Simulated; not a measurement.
## What strain does to InP (wurtzite)

Wurtzite InP, relaxed with r2SCAN. Space group P6_3mc (No. 186), hexagonal; conventional cell a = 4.170 Å, c = 6.845 Å, 25.77 Å³ an atom. Around In lie 4 P at 2.56 Å; around P lie 4 In at 2.56 Å.

The axes x, y and z are those of this cell:
```
In P
1.0
     4.17026    0.00000    0.00000
    -2.08513    3.61155    0.00000
     0.00000    0.00000    6.84488
In P
2 2
Direct
  0.33333 0.66667 0.00025
  0.66667 0.33333 0.50025
  0.33333 0.66667 0.37475
  0.66667 0.33333 0.87475
```

Unstrained: With PBE the gap is 0.647 eV and direct, at Γ. With r2SCAN the gap is 1.096 eV and direct, at Γ. With HSE06 the gap is 1.418 eV and direct, at Γ. Meshes: PBE 12×12×4, r2SCAN 12×12×4, HSE06 6×6×4. Strains are changes of length per length, and xy shears are angles. After each strain the atoms were relaxed again with r2SCAN within the symmetry that the strain leaves, so tilts or polar shifts that break it weren't tested; points keep the names that they have in the unstrained zone. These are computed values for a spin-unpolarised cell that may be hypothetical; none is a measurement.

Changes of the least gap in eV (an overlap counts as a negative gap):

| strain | volume change (%) | space group | PBE | r2SCAN | HSE06 | energy rise, r2SCAN (meV/atom) |
| --- | --- | --- | --- | --- | --- | --- |
| isotropic -1.0 % on every length | -3.0 | P6_3mc | +0.169 | +0.181 | +0.189 | 4.9 |
| epitaxial +0.5 % in the xy plane, free normal strain -0.28 % | +0.7 | P6_3mc | -0.018 | -0.018 | -0.020 | 0.6 |
| xy shear, engineering strain (angle) +4.0 % | 0.0 | P2_1 | -0.116 | -0.122 | -0.123 | 4.3 |
| isotropic +5.0 % on every length | +15.8 | P6_3mc | -0.647 | -0.864 | -0.924 | 103.9 |

Isotropic -1.0 % on every length. HSE06: the gap goes from 1.418 to 1.607 eV (+0.189 eV); with r2SCAN the top three valence levels at Γ, grouped 2+1 from the top over 108 meV, become 2+1 over 115 meV. Stress change with r2SCAN, compression positive: xx +2.17, yy +2.17, zz +2.23 GPa. For HSE06, dE_g/d ln V = -6.3 eV over this step.

Epitaxial +0.5 % in the xy plane, free normal strain -0.28 %. HSE06: the gap goes from 1.418 to 1.398 eV (-0.020 eV); with r2SCAN the top three valence levels at Γ, grouped 2+1 from the top over 108 meV, become 2+1 over 60 meV. Stress change with r2SCAN, compression positive: xx -0.71, yy -0.71, zz +0.02 GPa.

Xy shear, engineering strain (angle) +4.0 %. HSE06: the gap goes from 1.418 to 1.295 eV (-0.123 eV); with r2SCAN the top three valence levels at Γ, grouped 2+1 from the top over 108 meV, become 1+1+1 over 217 meV. Stress change with r2SCAN, compression positive: xx -0.04, yy +0.08, zz -0.04, xy -1.35 GPa.

Isotropic +5.0 % on every length. PBE: gap 0.65 before, 0 after (eV); it has closed. HSE06: the gap goes from 1.418 to 0.494 eV (-0.924 eV); with r2SCAN the top three valence levels at Γ, grouped 2+1 from the top over 108 meV, become 2+1 over 76 meV. Stress change with r2SCAN, compression positive: xx -7.03, yy -7.03, zz -7.16 GPa. For HSE06, dE_g/d ln V = -6.3 eV over this step.

Spin-orbit coupling is left out, which matters wherever the heavy atoms make up the band edges.

The meshes of the hybrids are coarse, so their gaps aren't converged to the digits shown.

The splittings at Γ are without spin-orbit coupling, which regroups them where it is of like size or larger.

Wall-clock times with 4 atoms in the input: PBE single point (5 runs), 3 to 15 s each; r2SCAN single point (5 runs), 7.4 to 32 s each; HSE06 single point (5 runs), 63 s to 2.1 min each. They ran on 4 threads of Arm Neoverse V2. Launch command: `dft run input.yaml --threads 4 --pin off --max-ram 4608MiB --backend cpu --events-out ev --progress --plain --runs-dir out`. Each time covers all that its run computed. The hosts were shared, and the program was a development build.
